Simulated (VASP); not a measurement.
Here is a VASP 6.6.1 calculation.

The input INCAR:

```
SYSTEM = MoSeS
  PREC = Accurate
  ENCUT = 520
  EDIFF = 1E-7
  ISMEAR = 0
  SIGMA = 0.1
  LREAL = .FALSE.
  LASPH = .TRUE.
  NELM = 100
  ALGO = Fast
  ISIF = 2
  LWAVE = .FALSE.
  LCHARG = .TRUE.
  LDIPOL = .TRUE.
  IDIPOL = 3
  DIPOL = 0.5 0.5 0.500
  GGA = PE
  IVDW = 12
  LELF = .TRUE.
  LVHAR = .TRUE.
  LVACPOTAV = .TRUE.
  NBANDS = 20
```

File KPOINTS:

```
Automatic mesh
0
G
  15 15 1
  0 0 0
```

Contents of POSCAR:

```
MoSeS
1.0
    3.1785560659      0.0000000000      0.0000000000
   -1.5892780330      2.7527103004      0.0000000000
    0.0000000000      0.0000000000     32.0000000000
Mo S Se
1 1 1
Direct
    0.0000000000      0.0000000000      0.5023784114
    0.3333333333      0.6666666667      0.5511889225
    0.6666666667      0.3333333333      0.4464326660
```

Potentials or basis: VASP PAW PBE potentials, release 64 (Mo_sv, S, Se).

Launch:

```sh
$ cat potpaw_PBE.64/Mo_sv/POTCAR potpaw_PBE.64/S/POTCAR potpaw_PBE.64/Se/POTCAR > POTCAR
$ mpirun -np 1 vasp_std > vasp.out
```

Estimate the band gap on the k mesh.

none (metal or under the smearing width).

Estimate the largest force.

0.133 eV/Å.

Forces on the atoms (eV/Å):
```
Mo   0.000  0.000  0.133
S    0.000  0.000 -0.038
Se   0.000  0.000 -0.096
```

Timing: the PBE+D3(BJ) single point behind this (3 atoms in its input) needed 3.8 min of wall time on one MPI rank of Intel Xeon Platinum 8488C (Sapphire Rapids). The host was shared with other jobs, which can slow a run.
